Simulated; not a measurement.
**Si started at a second open point in spinel ZnAl2O4, 57 atoms, charge +1**

Theory: DFT, PBEsol, PAW, plane waves.

Input file:

```yaml
crystal:
  lattice:
    - [8.090807, 0.000000, 0.000000]
    - [0.000000, 8.090807, 0.000000]
    - [0.000000, 0.000000, 8.090807]
  atoms:
    - { symbol: Zn, position: [0.874794, 0.372284, 0.370919] }
    - { symbol: Zn, position: [0.379571, 0.875591, 0.373831], spin: 0.143 }
    - { symbol: Zn, position: [0.373236, 0.374810, 0.875747] }
    - { symbol: Zn, position: [0.127809, 0.127904, 0.125388] }
    - { symbol: Zn, position: [0.875741, 0.876759, 0.876013] }
    - { symbol: Zn, position: [0.623982, 0.622570, 0.123091], spin: 0.143 }
    - { symbol: Zn, position: [0.622897, 0.124439, 0.622045] }
    - { symbol: Zn, position: [0.126653, 0.624813, 0.622532] }
    - { symbol: Al, position: [0.499385, 0.001708, 0.998670] }
    - { symbol: Al, position: [0.748113, 0.251037, 0.999542] }
    - { symbol: Al, position: [0.749127, 0.000797, 0.250343] }
    - { symbol: Al, position: [0.001501, 0.496355, 0.001646] }
    - { symbol: Al, position: [0.247665, 0.748766, 0.997869] }
    - { symbol: Al, position: [0.003038, 0.998834, 0.504918] }
    - { symbol: Al, position: [0.498215, 0.494987, 0.504909] }
    - { symbol: Al, position: [0.251397, 0.249545, 0.501790] }
    - { symbol: Al, position: [0.251384, 0.496751, 0.247822] }
    - { symbol: Al, position: [0.504034, 0.251831, 0.252590] }
    - { symbol: Al, position: [0.745995, 0.748345, 0.499022] }
    - { symbol: Al, position: [0.251265, 0.000344, 0.754087] }
    - { symbol: Al, position: [0.751754, 0.502586, 0.751189] }
    - { symbol: Al, position: [0.000212, 0.751352, 0.251191] }
    - { symbol: Al, position: [0.000068, 0.255003, 0.753384] }
    - { symbol: Al, position: [0.500634, 0.748994, 0.751123] }
    - { symbol: O, position: [0.510986, 0.014824, 0.233551] }
    - { symbol: O, position: [0.737878, 0.237720, 0.231126] }
    - { symbol: O, position: [0.516667, 0.237944, 0.016498] }
    - { symbol: O, position: [0.734832, 0.017610, 0.016644] }
    - { symbol: O, position: [0.016139, 0.513863, 0.236665] }
    - { symbol: O, position: [0.236257, 0.738149, 0.237144], spin: 0.143 }
    - { symbol: O, position: [0.013473, 0.736462, 0.010062] }
    - { symbol: O, position: [0.234308, 0.515421, 0.009572] }
    - { symbol: O, position: [0.016196, 0.014769, 0.735212] }
    - { symbol: O, position: [0.238509, 0.236037, 0.734182] }
    - { symbol: O, position: [0.018313, 0.238865, 0.515081] }
    - { symbol: O, position: [0.234242, 0.014377, 0.513428] }
    - { symbol: O, position: [0.264499, 0.267032, 0.260233] }
    - { symbol: O, position: [0.484909, 0.491467, 0.263372], spin: 0.143 }
    - { symbol: O, position: [0.483295, 0.262266, 0.487642] }
    - { symbol: O, position: [0.260656, 0.487487, 0.483954] }
    - { symbol: O, position: [0.513762, 0.511357, 0.739332] }
    - { symbol: O, position: [0.737755, 0.740887, 0.736312] }
    - { symbol: O, position: [0.514484, 0.737008, 0.516019], spin: 0.143 }
    - { symbol: O, position: [0.736237, 0.511291, 0.513381] }
    - { symbol: O, position: [0.765518, 0.768226, 0.264397], spin: 0.143 }
    - { symbol: O, position: [0.984702, 0.986510, 0.264675] }
    - { symbol: O, position: [0.985008, 0.760559, 0.482712] }
    - { symbol: O, position: [0.761264, 0.983323, 0.486066] }
    - { symbol: O, position: [0.766155, 0.262326, 0.762730] }
    - { symbol: O, position: [0.987772, 0.490269, 0.764170] }
    - { symbol: O, position: [0.988759, 0.265756, 0.979324] }
    - { symbol: O, position: [0.766499, 0.481246, 0.991256] }
    - { symbol: O, position: [0.261535, 0.764423, 0.765051] }
    - { symbol: O, position: [0.489133, 0.987111, 0.766272] }
    - { symbol: O, position: [0.484754, 0.762094, 0.987675] }
    - { symbol: O, position: [0.262392, 0.986436, 0.983606] }
    - { symbol: Si, position: [0.499989, 0.710697, 0.293807], spin: 0.143 }
  symmetry: { detect: false }
kpoints:
  mp_grid: { grid: [1, 1, 1], shift: [0.25, 0.25, 0.25] }
hamiltonian:
  xc: pbesol
total_charge: 1
magnetization:
  spin_polarized: true
scf:
  occupations: { method: fermi_dirac, width: 0.01 }
relax:
  f_tol: 0.03
  max_steps: 80
  escape_saddle: false
  adjacent_minimum: "off"
output:
  forces: true
  eigenvalues: true
  populations: true
  charged_corrections: { epsilon: 8.5 }
```

Started with:

```sh
dft run in.yaml --threads 8 --pin off --max-ram 13300MiB --runs-dir r --events-out ev --progress --plain
```

The program printed, less machine lines and repeats, with […] for rows cut from tables:

```
Pseudopotentials: kind: paw
Functional definition: PBEsol
  exchange = pbesol_x
  correlation = pbesol_c
Crystal: 57 atoms, lattice volume = 529.634 Å³
Basis set: ecut = 420 eV, 10395 PW (Γ), exchange–correlation on 120×120×120 points (8 copies of the dense FFT grid, shifted against one another)
Bands: 228, of which v1, the nominal top of the filled ones, is band 170 counted from 1 (169 counted from 0)
Symmetry: 1 space group operations
k-points: 1
Non-local potential: Zn, projectors of the file, l = 0: 2, l = 1: 2, l = 2: 3, l = 3: 1
Non-local potential: Al, projectors of the file, l = 0: 2, l = 1: 2, l = 2: 1
[…]
Initial density: superposition of atomic densities (chi_scale 0.1, normalization cell, long waves kept (reshape's long-wave potential 0.33 eV rms))
Starting moments: Σ|m| = 1.001 μB on 7 of 57 sites
Initial wavefunctions: pseudopotential atomic-orbital guess
Functional: x = pbesol(κ = 0.804, μ = 0.12345679012345678), c = pbesol(β = 0.046)
SCF iter   1: F=—  HF=-53296.911388 eV  |F-HF|=—  |Δ(HF+E_count)|=         —  Δρ=6.17e-2 (↑6.03e-2 ↓6.17e-2)  dr2=6.45e1  dr2_m=1.44e-1  M=0.998 μB ∫|m|=1.026 μB  β_m=0.30  ethr=3.10e-3  ⟨swp⟩=6.0  Hψ=1938  notcnv=0  defer=81
[…]
spin=Collinear: Resta preconditioning applied to the charge; magnetization (m = ρ↑ − ρ↓) channel mixes plain (no charge-response kernel on spin).
SCF iter   2: F=—  HF=-53281.108937 eV  |F-HF|=—  |Δ(HF+E_count)|=    1.58e1  Δρ=3.37e-2 (↑3.30e-2 ↓3.37e-2)  dr2=2.15e1  dr2_m=7.09e-2  M=1.000 μB ∫|m|=1.030 μB  β_m=0.30  ethr=3.10e-3  ⟨swp⟩=2.0  Hψ=814  notcnv=0  defer=104
[…]
Mixer restart at iter 7: flushing history
spin-set hold released at iteration 7 (site moments contracting): the magnetisation degrees of freedom join the quasi-Newton model from the next iteration; the mixer history was flushed
[…]
SCF 1 converged in 13 iterations: F = -53273.500156 eV  dr2 = 4.00e-7
[…]
relax step   1: F+E_penalty+E_count = -53273.50015613 eV  Δ(F+E_penalty+E_count) = +0.000e0 eV  max|allowed force component| = 1.167e1 eV/Å  Δτ_max = 0.0000 Å  (13 SCF iters, dr2 threshold 2.25e-5 eV, accepted)
Initial density: handed on by an earlier stage of this run
Starting moments: Σ|m| = 1.001 μB on 7 of 57 sites; this step starts from the density that it was given
Initial wavefunctions: those handed on with the density
[…]
spin=Collinear: Resta preconditioning applied to the charge; magnetization (m = ρ↑ − ρ↓) channel mixes plain (no charge-response kernel on spin).
[…]
relax step   2: F+E_penalty+E_count = -53277.92521990 eV  Δ(F+E_penalty+E_count) = -4.425e0 eV  max|allowed force component| = 4.891e0 eV/Å  Δτ_max = 0.1810 Å  (7 SCF iters, dr2 threshold 1.00e-4 eV, accepted)
[…]
spin=Collinear: Resta preconditioning applied to the charge; magnetization (m = ρ↑ − ρ↓) channel mixes plain (no charge-response kernel on spin).
relax step   3: F+E_penalty+E_count = -53279.80883166 eV  Δ(F+E_penalty+E_count) = -1.884e0 eV  max|allowed force component| = 1.901e0 eV/Å  Δτ_max = 0.2000 Å  (7 SCF iters, dr2 threshold 1.00e-4 eV, accepted)
[…]
spin=Collinear: Resta preconditioning applied to the charge; magnetization (m = ρ↑ − ρ↓) channel mixes plain (no charge-response kernel on spin).
relax step   4: F+E_penalty+E_count = -53280.06196280 eV  Δ(F+E_penalty+E_count) = -2.531e-1 eV  max|allowed force component| = 1.497e0 eV/Å  Δτ_max = 0.1579 Å  (7 SCF iters, dr2 threshold 1.00e-4 eV, accepted)
[…]
spin=Collinear: Resta preconditioning applied to the charge; magnetization (m = ρ↑ − ρ↓) channel mixes plain (no charge-response kernel on spin).
relax step   5: F+E_penalty+E_count = -53280.21046121 eV  Δ(F+E_penalty+E_count) = -1.485e-1 eV  max|allowed force component| = 6.189e-1 eV/Å  Δτ_max = 0.2000 Å  (7 SCF iters, dr2 threshold 1.00e-4 eV, accepted)
[…]
spin=Collinear: Resta preconditioning applied to the charge; magnetization (m = ρ↑ − ρ↓) channel mixes plain (no charge-response kernel on spin).
relax step   6: F+E_penalty+E_count = -53280.31372528 eV  Δ(F+E_penalty+E_count) = -1.033e-1 eV  max|allowed force component| = 3.055e-1 eV/Å  Δτ_max = 0.0546 Å  (6 SCF iters, dr2 threshold 6.55e-5 eV, accepted)
[…]
spin=Collinear: Resta preconditioning applied to the charge; magnetization (m = ρ↑ − ρ↓) channel mixes plain (no charge-response kernel on spin).
relax step   7: F+E_penalty+E_count = -53280.43984227 eV  Δ(F+E_penalty+E_count) = -1.261e-1 eV  max|allowed force component| = 2.369e-1 eV/Å  Δτ_max = 0.2000 Å  (8 SCF iters, dr2 threshold 1.60e-5 eV, accepted)
[…]
spin=Collinear: Resta preconditioning applied to the charge; magnetization (m = ρ↑ − ρ↓) channel mixes plain (no charge-response kernel on spin).
relax step   8: F+E_penalty+E_count = -53280.45935716 eV  Δ(F+E_penalty+E_count) = -1.951e-2 eV  max|allowed force component| = 6.565e-1 eV/Å  Δτ_max = 0.0901 Å  (7 SCF iters, dr2 threshold 1.37e-5 eV, accepted)
[…]
spin=Collinear: Resta preconditioning applied to the charge; magnetization (m = ρ↑ − ρ↓) channel mixes plain (no charge-response kernel on spin).
relax step   9: F+E_penalty+E_count = -53280.53150755 eV  Δ(F+E_penalty+E_count) = -7.215e-2 eV  max|allowed force component| = 2.063e-1 eV/Å  Δτ_max = 0.2000 Å  (7 SCF iters, dr2 threshold 1.00e-4 eV, accepted)
[…]
spin=Collinear: Resta preconditioning applied to the charge; magnetization (m = ρ↑ − ρ↓) channel mixes plain (no charge-response kernel on spin).
relax step  10: F+E_penalty+E_count = -53280.54361767 eV  Δ(F+E_penalty+E_count) = -1.211e-2 eV  max|allowed force component| = 3.139e-1 eV/Å  Δτ_max = 0.1014 Å  (8 SCF iters, dr2 threshold 4.20e-6 eV, accepted)
[…]
spin=Collinear: Resta preconditioning applied to the charge; magnetization (m = ρ↑ − ρ↓) channel mixes plain (no charge-response kernel on spin).
relax step  11: F+E_penalty+E_count = -53280.55330902 eV  Δ(F+E_penalty+E_count) = -9.691e-3 eV  max|allowed force component| = 2.896e-1 eV/Å  Δτ_max = 0.0484 Å  (6 SCF iters, dr2 threshold 9.73e-6 eV, accepted)
[…]
spin=Collinear: Resta preconditioning applied to the charge; magnetization (m = ρ↑ − ρ↓) channel mixes plain (no charge-response kernel on spin).
relax step  12: F+E_penalty+E_count = -53280.58606273 eV  Δ(F+E_penalty+E_count) = -3.275e-2 eV  max|allowed force component| = 3.168e-1 eV/Å  Δτ_max = 0.1957 Å  (6 SCF iters, dr2 threshold 7.14e-5 eV, accepted)
[…]
spin=Collinear: Resta preconditioning applied to the charge; magnetization (m = ρ↑ − ρ↓) channel mixes plain (no charge-response kernel on spin).
relax step  13: F+E_penalty+E_count = -53280.61055177 eV  Δ(F+E_penalty+E_count) = -2.449e-2 eV  max|allowed force component| = 5.222e-1 eV/Å  Δτ_max = 0.1950 Å  (6 SCF iters, dr2 threshold 8.54e-5 eV, accepted)
[…]
spin=Collinear: Resta preconditioning applied to the charge; magnetization (m = ρ↑ − ρ↓) channel mixes plain (no charge-response kernel on spin).
relax step  14: F+E_penalty+E_count = -53280.70163996 eV  Δ(F+E_penalty+E_count) = -9.109e-2 eV  max|allowed force component| = 3.317e-1 eV/Å  Δτ_max = 0.2000 Å  (6 SCF iters, dr2 threshold 1.00e-4 eV, accepted)
[…]
spin=Collinear: Resta preconditioning applied to the charge; magnetization (m = ρ↑ − ρ↓) channel mixes plain (no charge-response kernel on spin).
[…]
SCF 15 converged in 6 iterations: F = -53280.728072 eV  dr2 = 9.27e-6
[…]
relax step  15: F+E_penalty+E_count = -53280.72807239 eV  Δ(F+E_penalty+E_count) = -2.643e-2 eV  max|allowed force component| = 1.991e-1 eV/Å  Δτ_max = 0.0828 Å  (6 SCF iters, dr2 threshold 4.44e-5 eV, accepted)
[…]
spin=Collinear: Resta preconditioning applied to the charge; magnetization (m = ρ↑ − ρ↓) channel mixes plain (no charge-response kernel on spin).
[…]
SCF 16 converged in 5 iterations: F = -53280.736230 eV  dr2 = 1.29e-5
  greatest PAW one-centre occupation: 0.991 electrons in one spin orbital (limit 2), on the Zn atom at site 1 (counted from 0), in its partial waves of l = 2
relax step  16: F+E_penalty+E_count = -53280.73622955 eV  Δ(F+E_penalty+E_count) = -8.157e-3 eV  max|allowed force component| = 6.194e-2 eV/Å  Δτ_max = 0.0277 Å  (5 SCF iters, dr2 threshold 1.43e-5 eV, accepted)
[…]
preconditioner: auto → Resta (q_TF=auto, 2.533 Å⁻¹)  ε∞=4.6  [insulator: Δε(μ)=0.528 eV  Ē_g=15.694 eV  σ=0.010 eV  W_gap=1.00  n_scr=146 (ndim 8)  ℏωp=29.7 eV  f_vac=0.001  D(μ)=0.00/eV (n_scr^D=0)  ε∞_Penn≈4.6]
spin=Collinear: Resta preconditioning applied to the charge; magnetization (m = ρ↑ − ρ↓) channel mixes plain (no charge-response kernel on spin).
[…]
SCF iter   5: F=—  HF=-53280.737089 eV  |F-HF|=—  |Δ(HF+E_count)|=   5.07e-8  Δρ=7.86e-6 (↑7.81e-6 ↓7.86e-6)  dr2=1.10e-6  dr2_m=3.96e-9  M=1.000 μB ∫|m|=1.058 μB  β_m=0.60  ethr=1.10e-9  ⟨swp⟩=2.0  Hψ=627  notcnv=0  defer=104
SCF iter   6: F=-53280.737089 eV  HF=-53280.737089 eV  |F-HF|=1.23e-8  |Δ(HF+E_count)|=   3.05e-7  Δρ=1.60e-6 (↑1.59e-6 ↓1.60e-6)  dr2=5.49e-8  dr2_m=2.35e-10  M=1.000 μB ∫|m|=1.058 μB  ethr=2.95e-11  ⟨swp⟩=8.0  Hψ=2174  notcnv=0
SCF 17 converged in 6 iterations: F = -53280.737089 eV  dr2 = 5.49e-8
relax step  17: F+E_penalty+E_count = -53280.73708864 eV  Δ(F+E_penalty+E_count) = -8.591e-4 eV  max|allowed force component| = 1.807e-2 eV/Å  Δτ_max = 0.0063 Å  (6 SCF iters, accepted)
SCF converged after 6 iterations
Magnetization: 1.0000 μB (170.0000 up, 169.0000 down)
Absolute magnetization: 1.0699 μB (∫|ρ↑−ρ↓|, with the PAW one-centre terms)
Spin contamination: 0.0022 ħ² per cell (⟨S²⟩ above its minimum at these occupations)
Per-site moments (μB) at R_I (Å): [(0.00025438273679907877, 0.7892182171038468), (0.05415756813486692, 0.7750992879025018), (0.00033483343769620516, 0.7901368167333069), (0.0012610759089997552, 0.7665765341738432), (0.0003004096842659142, 0.795390981931604), (0.030664380436138575, 0.8013525141880246), (0.0001795161965419429, 0.7979505062691142), (0.00015800677903823963, 0.7965550674555765), (-0.00
Free energy (F): -53280.737089 eV
Harris-Foulkes:  -53280.737089 eV  (|F-HF|=1.23e-8)
Internal energy: -53280.737089 eV  (E = F + TS)
E sigma→0 (E₀):  -53280.737089 eV
Fermi energy:    11.474962 eV
--- Per-component energies (eV) ---
  E_band       = 639.212389
  E_kinetic    = 7216.264905
  E_local      = -24728.713783  (includes V_loc(G=0)·N_el)
  E_nonlocal   = 6681.583503
  E_hartree    = 9941.888831
  E_xc         = -4141.777944
  E_vxc        = -3980.073541  (∫ρ·V_xc dr)
  E_paw        = -27019.526782  (= ΣΔE_a)
  E_vpaw       = -4433.704286  (= ΣTr[D̂ρ^β])
  E_aug_tail   = 0.077235  (compensation charges beyond the density's cutoff)
  E_ewald      = -21238.378891
  E_core_change = 7.845838  (= ΣΔE_core)
  E_smearing   = -0.000000  (= −TS)
  E_closure    = 0.000000  (closes the sum)
  E_deformation_potential = 17.545501  (in the stress; not in F)
  Σ components = -53280.737089   (vs F -53280.737089, Δ=0.00e0)
--- Forces (eV/Å), atoms counted from 1 ---
  atom   1  Zn    -0.00092107    -0.00046483    -0.00057025
  atom   2  Zn    -0.00366629     0.00215455     0.00112583
[…]
  atom  56  O     -0.00238967     0.00020376    -0.00258996
  atom  57  Si     0.01143414    -0.00208439    -0.01806404
  max |Σ_I F_I| component: 7.24e-5 eV/Å
--- Charged-cell corrections in eV (Makov–Payne, q = +1.000 e, ε = 8.500) ---
  F (periodic)     = -53280.737089  (uncorrected; the corrections below are reported, never added to it)
  E_corr1          = +0.297041  (monopole, q²α_M/2εL)
  F Makov-Payne    = -53280.440048  (F + E_corr1; no measured alignment; for a localised charge, not one spread in a band: unchecked)
--- Band table (eV) ---
  k-point 0 ↑: bands = ["-11.4382", "-11.1193", "-10.9577", "-10.7952", "-10.5509", "-10.4193", "-10.3121", "-10.1361", "-9.9077", "-9.7167", "-9.6098", "-9.5037", "-9.3920", "-9.3015", "-9.2662", "-9.2358", "-9.2252", "-9.1748", "-9.1347", "-9.1095", "-9.0647", "-9.0374", "-8.9897", "-8.9559", "-8.9253", "-8.8858", "-8.8648", "-8.8442", "-8.8033", "-8.7769", "-8.7460", "-8.7240", "0.0270", "1.084 …
  k-point 0 ↓: bands = ["-11.4020", "-11.0971", "-10.9336", "-10.7746", "-10.5350", "-10.3990", "-10.2923", "-10.1104", "-9.8938", "-9.6977", "-9.5979", "-9.4817", "-9.3836", "-9.2812", "-9.2514", "-9.2255", "-9.2157", "-9.1613", "-9.1196", "-9.1001", "-9.0567", "-9.0261", "-8.9768", "-8.9394", "-8.9075", "-8.8769", "-8.8500", "-8.8381", "-8.7815", "-8.7669", "-8.7397", "-8.7138", "0.1904", "1.132 …
--- Relaxed structure (17 steps of the walk, 17 accepted, 0 SCFs on fresh bases) ---
  F+E_penalty+E_count = -53280.73708864 eV   max|allowed force component| = 1.807e-2 eV/Å
  atoms:
    - { symbol: Zn, position: [0.8781831847307339, 0.374656847615901, 0.3806759020386314] }
    - { symbol: Zn, position: [0.30897508144865443, 1.00499180254508, 0.3149421764325005] }
    - { symbol: Zn, position: [0.3800056150397731, 0.3741983936245446, 0.8761424479820599] }
    - { symbol: Zn, position: [0.11172535600550308, 0.1216177658753594, 0.10556485524006583] }
    - { symbol: Zn, position: [0.8772128753050404, 0.8666546623653673, 0.8748344691665485] }
    - { symbol: Zn, position: [0.6273245324120014, 0.6296821717963815, 0.12696134359622938] }
    - { symbol: Zn, position: [0.6299643758821853, 0.11984284598054339, 0.6262812223800464] }
    - { symbol: Zn, position: [0.12859485367594103, 0.6207339499048332, 0.6256296574127584] }
    - { symbol: Al, position: [0.5112788469252407, 0.0007349523565807057, 0.9943033670997582] }
    - { symbol: Al, position: [0.7524281063148279, 0.25247177391200715, 0.9967703241406771] }
    - { symbol: Al, position: [0.7646731791405914, 0.0016946023778607897, 0.24684355938273186] }
    - { symbol: Al, position: [-0.0013070308688526062, 0.5011139876019114, -0.0008867546360822067] }
    - { symbol: Al, position: [0.2540453370375579, 0.7399206185428698, 0.9931797079336255] }
    - { symbol: Al, position: [-0.001012916859622071, 0.9991244441429228, 0.5099616640277035] }
    - { symbol: Al, position: [0.5030886574571433, 0.48200038520972877, 0.5068178876197772] }
    - { symbol: Al, position: [0.2475691950009704, 0.25254648737012436, 0.5183128088969274] }
    - { symbol: Al, position: [0.2429008643648894, 0.4721347414134882, 0.24670024483141118] }
    - { symbol: Al, position: [0.5205623032069864, 0.2536234977166077, 0.24690491531734374] }
    - { symbol: Al, position: [0.760075421106973, 0.7461168134369653, 0.49896432436073646] }
    - { symbol: Al, position: [0.24975440366259946, -0.0007788990071543348, 0.7572835581352004] }
    - { symbol: Al, position: [0.7502022824921457, 0.5009925067160701, 0.750716872319509] }
    - { symbol: Al, position: [0.005388477207764941, 0.7416144341488868, 0.25478328619543633] }
    - { symbol: Al, position: [-0.0024460460521647394, 0.2512118396511449, 0.7515030959866282] }
    - { symbol: Al, position: [0.4984835861163635, 0.7489980179982604, 0.747627256183976] }
    - { symbol: O, position: [0.539289515358536, 0.03211795622198569, 0.22427986746399714] }
    - { symbol: O, position: [0.7521269588985454, 0.24019824156729608, 0.23252015473709556] }
    - { symbol: O, position: [0.5209439785623816, 0.23887417165105224, 0.009833868497409554] }
    - { symbol: O, position: [0.7473762777489724, 0.014033293788163025, 0.0098143360349615] }
    - { symbol: O, position: [0.012961986083512757, 0.504762114983982, 0.23472538119529351] }
    - { symbol: O, position: [0.23827117238468723, 0.7013044892311688, 0.24445384525650207] }
    - { symbol: O, position: [0.022004085688995204, 0.7350779850067036, 0.018619889498292477] }
    - { symbol: O, position: [0.23605980806492247, 0.5055303250987919, 0.012866761763052008] }
    - { symbol: O, position: [0.012596683032000408, 0.013661106805020931, 0.7442669252716608] }
    - { symbol: O, position: [0.23399038851852294, 0.2371284080204039, 0.7477881972146927] }
    - { symbol: O, position: [0.012455002211689766, 0.23688233103426926, 0.5198893808340967] }
    - { symbol: O, position: [0.2285030300418361, 0.02219411849030439, 0.5321169211143184] }
    - { symbol: O, position: [0.26327310290379724, 0.2444436867169719, 0.26543496223622814] }
    - { symbol: O, position: [0.48288465371304323, 0.4730659909096508, 0.2672520813697795] }
    - { symbol: O, position: [0.48688583249683653, 0.25419374957475377, 0.4874442497807412] }
    - { symbol: O, position: [0.2640641700103273, 0.4765531757484107, 0.48758191020402464] }
    - { symbol: O, position: [0.5146840789563212, 0.5122474393963065, 0.7355048528347996] }
    - { symbol: O, position: [0.7337123248291624, 0.7369557613162543, 0.7301058530320182] }
    - { symbol: O, position: [0.5049112589103912, 0.7220404552642106, 0.510447717186189] }
    - { symbol: O, position: [0.7358228967689944, 0.5126975114978939, 0.5133748758596706] }
    - { symbol: O, position: [0.7786602465978817, 0.7640044475177812, 0.26478674628719634] }
    - { symbol: O, position: [1.0005776196755551, 0.9825226580887206, 0.26819285795312864] }
    - { symbol: O, position: [0.9922425735762886, 0.7614605596693639, 0.48936514596554076] }
    - { symbol: O, position: [0.76761129274646, 0.9827838062502362, 0.48485200060571404] }
    - { symbol: O, position: [0.7635820678039633, 0.26596624568920346, 0.7625957341625046] }
    - { symbol: O, position: [0.9848159482783311, 0.48870750025674026, 0.7642557370715047] }
    - { symbol: O, position: [0.9841020437051902, 0.26796676877959386, 0.9828815967722285] }
    - { symbol: O, position: [0.7633738772797132, 0.490958625275922, 0.9858992362608263] }
    - { symbol: O, position: [0.2637629756492429, 0.7619806958380054, 0.7629167112220266] }
    - { symbol: O, position: [0.48646529946661027, 0.985098890700854, 0.7619859759440362] }
    - { symbol: O, position: [0.48834197665924356, 0.7626517873553779, 0.9764275469055871] }
    - { symbol: O, position: [0.2690498666926046, 0.9804524396445237, 0.9917901424274417] }
    - { symbol: Si, position: [0.4322734659321911, 0.7658016193137943, 0.31572234499323815] }
--- Löwdin populations: 57 sites ---
  site symbol       q [e]    m [muB]
     0     Zn     10.4742     0.0004
     1     Zn     10.6100     0.1180
[…]
    55      O      6.8766     0.0080
    56     Si      3.4519     0.4918
  spilling = 0.008477 (of n_electrons = 339.000000)
```

Total energies depend on the potentials used, so only differences within one code and one set of settings carry meaning.

One k point and one spin start were run, so the state needn't be the lowest, and an added charge can sit in a band of the host.

Time: 2.9 min of wall time on 8 threads of a Neoverse-V1 processor, on a host shared with other runs; peak host memory 1.6 GiB.
